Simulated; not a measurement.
This trial cell of Ti3C was written down by chemical analogy (Immm, No. 71). Its size is a guess.

```
Ti C
1.0
    -1.46000    2.06500    4.38000
     1.46000   -2.06500    4.38000
     1.46000    2.06500   -4.38000
Ti C
3 1
Cartesian
  0.0000 2.0650 0.0000
  0.0000 2.0650 2.9171
  1.4600 0.0000 1.4629
  0.0000 0.0000 0.0000
```

Theory: DFT PBE, scalar-relativistic, plane waves, PAW. Cutoff 420 eV, Gaussian smearing, Γ-centred meshes. Cell and atoms relax first on a coarse mesh, the cell is then made exact in the group found at 0.06 to 0.08 Å, and last on a converged mesh; the steps can't lower the symmetry of their start. No spin polarisation.

A guess keeps its type if space group and coordination stay and the shape of the cell changes little (axis ratios within about 15 %, angles within 6°); the volume may change.

Task: Does it keep its structure type, or change into something else?

Result: It keeps its type. The symmetry stays Immm (No. 71). The volume per atom grows by 11.1 %, from 13.2 to 14.7 Å³. The shortest distance goes from 2.06 Å (Ti–C) to 2.10 Å (Ti–C). Counting neighbours within 15 % of an atom's shortest distance, the start has C 6, Ti 2 and the end C 6, Ti 2.

The last run used a 14×14×14 mesh for its 4-atom cell and Gaussian smearing of 0.10 eV. A later test with randomly moved atoms came back to the same energy, though modes that don't fit the test's cell weren't probed. Another cell of the same search, in P-3m1, lies 14 meV/atom lower, so this cell isn't the stable form at this level.

Wall time of the runs with 4 atoms in the input, where recorded: PBE single point, 30 s; PBE cell relaxation (3 runs), 26 s to 2 min each. They ran on one thread of Intel Xeon at 2.7 GHz. Launch command: `dft run input.yaml --threads 1 --pin off --max-ram 2560MiB --backend cpu --events-out ev --progress --plain --runs-dir out`. This isn't a like-for-like benchmark. The hosts were shared, and the program was a development build.
